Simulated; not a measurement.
Method: DFT PBE, scalar-relativistic, plane waves, PAW. All cells share a 420 eV cutoff and Γ-centred k meshes spaced about 0.3 Å⁻¹ or finer (0.25 for metals, 2π included). No spin polarisation.

These are static total energies at zero pressure.

Two forms of In2TeBr4 were relaxed alike.

A. Space group Pm (No. 6), monoclinic, a = 6.951 Å, b = 4.129 Å, c = 9.130 Å, β = 93.2°. Around In on its first site lie 6 Br at 2.73–2.84 Å; around In on its second site lie 1 Br at 3.13 Å, 2 Te at 3.15 Å and 2 Br at 3.60 Å; Te is surrounded by 2 Br at 2.74–2.86 Å and 2 In at 3.15 Å; Br on its first site has 1 In at 2.73 Å, 1 Te at 2.86 Å and 2 In at 3.60 Å; Br on its second site is surrounded by 1 In at 2.73 Å and 1 Te at 2.74 Å; 2 more sites not described.

B. Space group C2/m (No. 12), monoclinic, a = 11.006 Å, b = 11.024 Å, c = 4.404 Å, β = 90.2°. Around In lie 8 Br at 3.52–3.53 Å; Te is surrounded by 4 Br at 2.78 Å; around Br on a site of symmetry m lie 1 Te at 2.78 Å and 4 In at 3.53 Å; Br on a site of symmetry 2 is surrounded by 1 Te at 2.78 Å and 4 In at 3.52–3.53 Å.

Task: Which form is favoured at zero pressure, and by what margin per atom?

Result: A is lower, by 32 meV/atom. A has space group Pm (No. 6), 37.4 Å³/atom and no gap on its mesh; B has space group C2/m (No. 12), 38.2 Å³/atom and a gap of 0.82 eV. The shortest distance is 2.73 Å (In–Br) in A and 2.78 Å (Te–Br) in B. Both come from trial cells of a structure search, whose lowest cell (Pm, 39.4 Å³/atom) lies 75 meV/atom below the lower of the two.

No dispersion correction is applied, so the spacing and binding between layers, chains or molecules are poorly described (Pm), and this can change margins and order among such cells. These runs have no spin–orbit coupling, which can matter for Te. Kohn–Sham gaps at this level usually fall short of measured ones. The missing spin–orbit coupling can work the other way here. The zero gap of Pm may come from the functional, which often closes small gaps. Cells relaxed within their symmetry can be saddle points. Some types were kept out of the candidates beforehand, so the set may lack a known form.

Timing: 3 of the runs behind this (PBE cell relaxation; inputs of 7 atoms) took 7 to 19 min of wall time each, on one thread of AMD EPYC (Zen 3). Launch command: `dft run input.yaml --threads 1 --pin off --max-ram 2560MiB --backend cpu --events-out ev --progress --plain --runs-dir out`. The hosts were shared, so the times are rough. The program was a development build.
